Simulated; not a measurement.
**How an unstable Li3Si2 structure lowers its energy**

The calculation used DFT PBE, scalar-relativistic, plane waves, PAW. Settings: cutoff 420 eV, Γ-centred meshes no coarser than 0.19 Å⁻¹ for metals and 0.3 Å⁻¹ for insulators (2π included), Gaussian smearing.

The start was the A-type sesquioxide type (P-3m1, No. 164), relaxed within its symmetry. A cell of 5 atoms (1 times the primitive one) was then disturbed at random, relaxed without symmetry and relaxed once more on a fine mesh. The k mesh leaves about 4 meV/atom of noise in metals.

Before:

```
Li Si
1.0
     4.15970    0.00000    0.00000
    -2.07985    3.60241    0.00000
     0.00000    0.00000    5.34875
Li Si
3 2
Direct
  0.00000 0.00000 0.00000
  0.33333 0.66667 0.63005
  0.66667 0.33333 0.36995
  0.33333 0.66667 0.12660
  0.66667 0.33333 0.87340
```

After:

```
Li Si
1.0
     4.37732   -1.87548    0.00000
     4.37732    1.87548    0.00000
    -0.63703    0.00000    5.11677
Li Si
3 2
Direct
  0.00000 0.00000 0.00000
  0.37073 0.37073 0.64008
  0.62927 0.62927 0.35992
  0.30038 0.30038 0.12844
  0.69962 0.69962 0.87156
```

Question: Is this a distortion of the same structure or a reconstruction, and what lowers the energy?

Answer: A distortion: the Li–Si network is kept, and P-3m1 (No. 164) becomes C2/m (No. 12). Each Li has on average 4.7 Li contacts in place of 6, shorter on average (3.00 → 2.86 Å); Si–Si bonds form, at 2.40 Å where the closest pair was 2.76 Å apart.

Question: What does it gain?

Answer: 140 meV/atom, with the volume going from 16.03 to 16.80 Å³/atom. Against the elements the energy goes from -0.07 to -0.21 eV/atom.

Cost: 4 runs of about 4.4 core-minutes in all, on Arm Neoverse V1 (shared hosts).